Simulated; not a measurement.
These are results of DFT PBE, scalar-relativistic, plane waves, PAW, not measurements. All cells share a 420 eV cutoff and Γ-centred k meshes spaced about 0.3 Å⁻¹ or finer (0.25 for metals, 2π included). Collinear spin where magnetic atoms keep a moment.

All energies are static (0 K, no zero-point motion).

Compare these two cells of Zr2Te3Pd2, each relaxed at this level.

A. (no moments)

```cif
data_structure
_symmetry_space_group_name_H-M 'P4/mmm'
_symmetry_Int_Tables_number 123
_cell_length_a 5.4969
_cell_length_b 5.4969
_cell_length_c 5.6621
_cell_angle_alpha 90.000
_cell_angle_beta 90.000
_cell_angle_gamma 90.000
_cell_volume 171.09
loop_
_atom_site_label
_atom_site_type_symbol
_atom_site_symmetry_multiplicity
_atom_site_Wyckoff_symbol
_atom_site_fract_x
_atom_site_fract_y
_atom_site_fract_z
_atom_site_occupancy
Zr1 Zr 2 e 0.00000 0.50000 0.50000 1
Te1 Te 1 d 0.50000 0.50000 0.50000 1
Te2 Te 2 f 0.00000 0.50000 0.00000 1
Pd1 Pd 2 g 0.00000 0.00000 0.74231 1
```

B. (no moments)

```cif
data_structure
_symmetry_space_group_name_H-M 'I4/mmm'
_symmetry_Int_Tables_number 139
_cell_length_a 5.4292
_cell_length_b 5.4292
_cell_length_c 11.1114
_cell_angle_alpha 90.000
_cell_angle_beta 90.000
_cell_angle_gamma 90.000
_cell_volume 327.52
loop_
_atom_site_label
_atom_site_type_symbol
_atom_site_symmetry_multiplicity
_atom_site_Wyckoff_symbol
_atom_site_fract_x
_atom_site_fract_y
_atom_site_fract_z
_atom_site_occupancy
Zr1 Zr 4 e 0.00000 0.00000 0.13833 1
Te1 Te 2 b 0.50000 0.50000 0.00000 1
Te2 Te 4 d 0.00000 0.50000 0.25000 1
Pd1 Pd 4 c 0.00000 0.50000 0.00000 1
```

Question: Which would you expect to be lower, and how large is the difference?

Answer: A is lower, by 53 meV/atom. A has space group P4/mmm (No. 123), 24.4 Å³/atom and no gap on its mesh; B has space group I4/mmm (No. 139), 23.4 Å³/atom and no gap. The lower one is the more open, so pressure narrows the difference. In A, Zr has 4 Te at 2.75–2.83 Å and 4 Pd at 3.07 Å; around Te on a site of symmetry 4/mmm lie 4 Zr at 2.75 Å; Pd is surrounded by 1 Pd at 2.74 Å, 1 Pd at 2.92 Å, 4 Zr at 3.07 Å and 4 Te at 3.11 Å; 1 more site not described. In B, Zr has 4 Te at 2.98 Å, 1 Zr at 3.07 Å and 4 Pd at 3.12 Å; around Te on a site of symmetry 4/mmm lie 4 Pd at 2.71 Å; Pd has 4 Te at 2.71–2.78 Å and 4 Zr at 3.12 Å; 1 more site not described. Both come from trial cells of a structure search, whose lowest cell (P2_1/m, 23.6 Å³/atom) lies 111 meV/atom below the lower of the two.

These runs have no spin–orbit coupling, which can matter for Te. Trial moments fell under 0.15 μB along the way in P4/mmm and I4/mmm; another start might hold them. With atoms moved at random, A ended within 5 meV/atom of its own energy, in a cell of lower symmetry. Other cells relaxed within their symmetry can be saddle points. Some candidate types were left out of the draw beforehand, so a known form may be missing.

Wall-clock times, where recorded: PBE single point (2 runs, 7 atoms), 32 to 63 s each on one thread; PBE cell relaxation (3 runs, 7 to 14 atoms), 1.8 to 14 min each on 1 to 4 threads. They ran on Intel Xeon at 2.7 GHz. Launch command of the longest: `dft run input.yaml --threads 1 --pin off --max-ram 2560MiB --backend cpu --events-out ev --progress --plain --runs-dir out`. Each time covers all that its run computed. The hosts were shared, and the program was a development build.
